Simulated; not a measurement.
# Energy ranking of Na6N structures

Computed with DFT PBE, scalar-relativistic, plane waves, PAW. Settings: cutoff 420 eV, Γ-centred meshes spaced at most about 0.3 Å⁻¹, and about 0.25 Å⁻¹ or finer for metals (2π included), Gaussian smearing. Spin is collinear in cells that carry moments; the others ran without spin or lost their moments.

Formation energies are uncorrected and refer to the elements' standard structures at the same level (N₂ as a molecule).

These are static total energies at zero pressure. Only the structures computed here compete, so a lower one can exist. Another magnetic order may lie lower.

Invented guesses were relaxed alike, and ends that match in structure, energy and magnetic state were merged. ΔE counts from the first row. Coordination counts Na atoms around N (those within 1.25 times the shortest such distance or 1.15 times the sum of covalent radii; the shortest distance is added where it is long for a bond). The ends were matched against large subsets of the Crystallography Open Database and the Materials Project, so a missing match doesn't prove that a structure is unreported.

```
#       reached from  type and space group  atoms  Å³/atom     coordination  ΔE (meV/atom)  gap on mesh (eV)           moments  in databases
1        random cell       Fm-3m (No. 225)      7     35.3              N 6              0              0.00              none      no match
2  SmB6 type (Pm-3m)       Pm-3m (No. 221)      7     82.8  N 24 from 6.1 Å            897              0.00  parallel, 2.8 μB      no match
3  SmB6 type (Pm-3m)       Pm-3m (No. 221)      7     75.7  N 24 from 5.9 Å           1190              0.00              none      no match
```

The lowest: Space group Fm-3m (No. 225), cubic, a = 9.958 Å. Na has 1 N at 2.34 Å and 4 Na at 3.31 Å; N has 6 Na at 2.34 Å. Its energy over the elements is +0.18 eV/atom. The separate elements lie lower, so it is unstable against them. An observed structure of this formula, if there is one, may be missing.

```yaml
crystal:
  lattice:
    - [0.00000, 4.97885, 4.97885]
    - [4.97885, 0.00000, 4.97885]
    - [4.97885, 4.97885, 0.00000]
  atoms:
    - { symbol: Na, position: [0.73501, 0.26499, 0.26499] }
    - { symbol: Na, position: [0.26499, 0.73501, 0.73501] }
    - { symbol: Na, position: [0.26499, 0.73501, 0.26499] }
    - { symbol: Na, position: [0.73501, 0.26499, 0.73501] }
    - { symbol: Na, position: [0.26499, 0.26499, 0.73501] }
    - { symbol: Na, position: [0.73501, 0.73501, 0.26499] }
    - { symbol: N, position: [0.50000, 0.50000, 0.50000] }
```

The second: Space group Pm-3m (No. 221), cubic, a = 8.337 Å. Na is surrounded by 1 Na at 3.29 Å, 4 Na at 3.57 Å, 1 Na at 5.05 Å and 4 N at 6.12 Å; N has 24 Na at 6.12 Å (long contacts). Counting Na atoms around N, the first has N 6 and the second has N 24 from 6.1 Å. Cells relaxed within their symmetry can be saddle points.

```xyz
7
Lattice="8.3375 0.0000 0.0000 0.0000 8.3375 0.0000 0.0000 0.0000 8.3375" Properties=species:S:1:pos:R:3 pbc="T T T"
Na    1.6461    4.1687    4.1687
Na    4.1687    4.1687    6.6913
Na    4.1687    4.1687    1.6461
Na    4.1687    1.6461    4.1687
Na    4.1687    6.6913    4.1687
Na    6.6913    4.1687    4.1687
N     0.0000    0.0000    0.0000
```

Some candidate types were left out of the draw beforehand, so a known form may be missing.
